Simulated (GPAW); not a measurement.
CsRe:

```
CELL_PARAMETERS angstrom
0.00000 3.42230 3.42230
3.42230 0.00000 3.42230
3.42230 3.42230 0.00000
ATOMIC_POSITIONS crystal
Cs 0.25000 0.25000 0.25000
Re 0.50000 0.50000 0.50000
```

The cell was built by a generator and needn't be a form met in nature.

Base run:

```yaml
Program: GPAW 26.7.0
Functional: PBEsol
Potentials_or_basis: PAW data sets generated in the run's folder for this functional
Cutoff: 600 eV
Basis: pw
k_mesh: 7 × 7 × 7
Occupations: fermi-dirac, width 0.05 eV
Spin: no spin polarisation
```

Its results: pressure -3.2 GPa.

Q: After a change of settings the same cell gave: pressure 2.0 GPa. Which change was it?
A. functional from PBEsol to revPBE; potentials or basis from PAW data sets generated in the run's folder for this functional to the program's PAW data sets (release 1.2.1) made for this functional
B. functional from PBEsol to BLYP
C. functional from PBEsol to r2SCAN; potentials or basis from PAW data sets generated in the run's folder for this functional to GPAW PAW data sets (gpaw-data 1.2.1)
D. functional from PBEsol to RPBE; potentials or basis from PAW data sets generated in the run's folder for this functional to the program's PAW data sets (release 1.2.1) made for this functional

A: B.

BLYP binds less tightly than PBEsol, so the same cell stands under more pressure.

Runs at the PBE level aren't shown here.

Run times: 6 timed runs behind this (inputs of 2 atoms) took 1.7 to 5.4 min of wall time each (median 1.7 min), on one thread of Arm Neoverse V2. Of these: RPBE band structure, 1.7 min; revPBE band structure, 1.7 min; PBEsol band structure, 1.7 min; BLYP band structure, 1.9 min; r2SCAN band structure, 5.4 min. The times give a sense of scale, and aren't a controlled comparison. The hosts were shared, so the times are rough.
